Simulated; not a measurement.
## Slab of hcp Zr (10-10), 6 layers

The slab is cut from the hcp crystal, the stable phase, as relaxed on PAW files (23.39 Å³/atom), with 16 Å of vacuum and a dipole correction:

```yaml
crystal:
  lattice:
    - [3.23110, 0.00000, 0.00000]
    - [0.00000, 5.17514, 0.00000]
    - [0.00000, 0.00000, 22.52920]
  atoms:
    - { symbol: Zr, position: [0.75000, 0.75000, 0.35510] }
    - { symbol: Zr, position: [0.25000, 0.25000, 0.39650] }
    - { symbol: Zr, position: [0.25000, 0.75000, 0.47930] }
    - { symbol: Zr, position: [0.75000, 0.25000, 0.52070] }
    - { symbol: Zr, position: [0.75000, 0.75000, 0.60350] }
    - { symbol: Zr, position: [0.25000, 0.25000, 0.64490] }
```

Level of theory: DFT with PBE, scalar-relativistic, in the program; a Γ-centred 13×8×1 k mesh, Fermi–Dirac smearing of 0.08 eV, no spin polarisation. LAPW: all electrons, basis error target 1 meV/atom; PAW: frozen-core files, cutoff 420 eV.

The bulk energy comes from a cell in the slab's orientation on a 13×8×8 mesh. The surface energy is (E(slab) − N·E(bulk))/2A at zero smearing, the mean of both faces; thin slabs carry quantum-size effects.

As cut, the LAPW slab lies 3.528 eV above 6 atoms of bulk. What surface energy is that?

Over two faces of 16.72 Å² it is 105.5 meV/Å², and times 16.02 J/m² per eV/Å² that gives γ = 1.690 J/m².

What do relaxation and the other method give, and what work function comes out?



```
method  γ as cut (J/m²)  γ relaxed (J/m²)  Φ as cut (eV)  Φ relaxed (eV)
  LAPW            1.690             1.650           3.65            3.75
   PAW            1.690             1.649           3.65            3.75
```

How do the spacings between the planes relax?

From the bottom face up: d12 -6.1 % of 0.933 Å, d23 -5.2 % of 1.865 Å, d34 +4.4 % of 0.933 Å, d45 -5.2 % of 1.865 Å, d56 -6.1 % of 0.933 Å.

What changes if relativity is switched off, at the same positions?

LAPW then gives: no gap, work function 3.70 eV.

A 3d core hole is made on one atom of each kind in every 1×1 cell (PAW hole dataset, neutral cell, valence without spin). What does it cost by layer?

layer 1 178.11 eV, layer 2 177.88 eV, layer 3 177.82 eV. Shifts between layers mean more than the absolute values, and a whole layer of holes screens otherwise than one hole.

In the relaxed 1×1 cell, replace the outer, then the middle Zr by Nb, which changes a whole layer. What shift does this Z+1 picture give?

E(outer) − E(middle) = +0.39 eV by LAPW and +0.38 eV by PAW; a positive value puts the surface line at higher binding energy.

Cost: 12 timed runs behind this (inputs of 4 to 6 atoms) needed 8.4 s to 3.4 min of wall time each (median 1.8 min), on 2 threads of Intel Xeon Platinum 8375C (Ice Lake). Launch command: `dft run input.yaml --threads 2 --pin off --max-ram 4096MiB --backend cpu --events-out ev --progress --plain --runs-dir out`. The hosts were shared, so the times are rough. The program was a development build.
